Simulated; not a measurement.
The calculation used an electronic-structure code, DFT PBE, scalar-relativistic, plane waves, PAW. All cells share a 420 eV cutoff and Γ-centred k meshes spaced at most about 0.3 Å⁻¹ (2π included). No spin polarisation in the final relaxations.

All energies are static (0 K, no zero-point motion).

Two forms of Cd3SeS2 were relaxed alike.

A.

```
CELL_PARAMETERS angstrom
4.25230 0.00000 0.00000
-2.12615 3.68260 0.00000
0.00000 0.00000 10.42849
ATOMIC_POSITIONS crystal
Cd 0.00000 0.00000 0.99097
Cd 0.33333 0.66667 0.66659
Cd 0.66667 0.33333 0.34292
Se 0.00000 0.00000 0.24786
S 0.33333 0.66667 0.91300
S 0.66667 0.33333 0.58866
```

B.

```
CELL_PARAMETERS angstrom
4.25702 0.00000 0.00000
-2.12851 3.68669 0.00000
0.00000 0.00000 20.82312
ATOMIC_POSITIONS crystal
Cd 0.66667 0.33333 0.99978
Cd 0.66667 0.33333 0.33800
Cd 0.66667 0.33333 0.66179
Cd 0.33333 0.66667 0.16179
Cd 0.33333 0.66667 0.49978
Cd 0.33333 0.66667 0.83800
Se 0.66667 0.33333 0.79076
Se 0.33333 0.66667 0.29076
S 0.66667 0.33333 0.12336
S 0.66667 0.33333 0.46130
S 0.33333 0.66667 0.62336
S 0.33333 0.66667 0.96130
```

Problem. Which would you expect to be lower, and how large is the difference?

Solution. They are level within the accuracy (under 1 meV/atom apart). A has Se and S ordered on zinc blende sites, space group P3m1 (No. 156), 27.2 Å³/atom and a gap of 0.66 eV on its mesh; B has Se and S ordered on wurtzite sites, space group P6_3mc (No. 186), 27.2 Å³/atom and a gap of 0.73 eV. In A, around Cd on its first site lie 3 S at 2.59 Å and 1 Se at 2.68 Å; Se is surrounded by 4 Cd at 2.65–2.68 Å; around S on its first site lie 4 Cd at 2.57–2.59 Å; 3 more sites not described. In B, Cd on its first site is surrounded by 4 S at 2.57–2.59 Å; around Se lie 4 Cd at 2.65–2.69 Å; around S on its first site lie 4 Cd at 2.57–2.58 Å; 3 more sites not described. Both come from invented guesses.

Kohn–Sham gaps at this level usually fall short of measured ones. With atoms moved at random, P6_3mc came back. Other cells relaxed within their symmetry can be saddle points.

Of two of the runs behind this (PBE cell relaxation; inputs of 6 to 12 atoms), the shorter took 26 s of wall time and the longer 63 s, on one thread of AMD EPYC 9R45 (Zen 5). Launch command: `dft run input.yaml --threads 1 --pin off --max-ram 2560MiB --backend cpu --events-out ev --progress --plain --runs-dir out`. The hosts were shared, and the program was a development build.
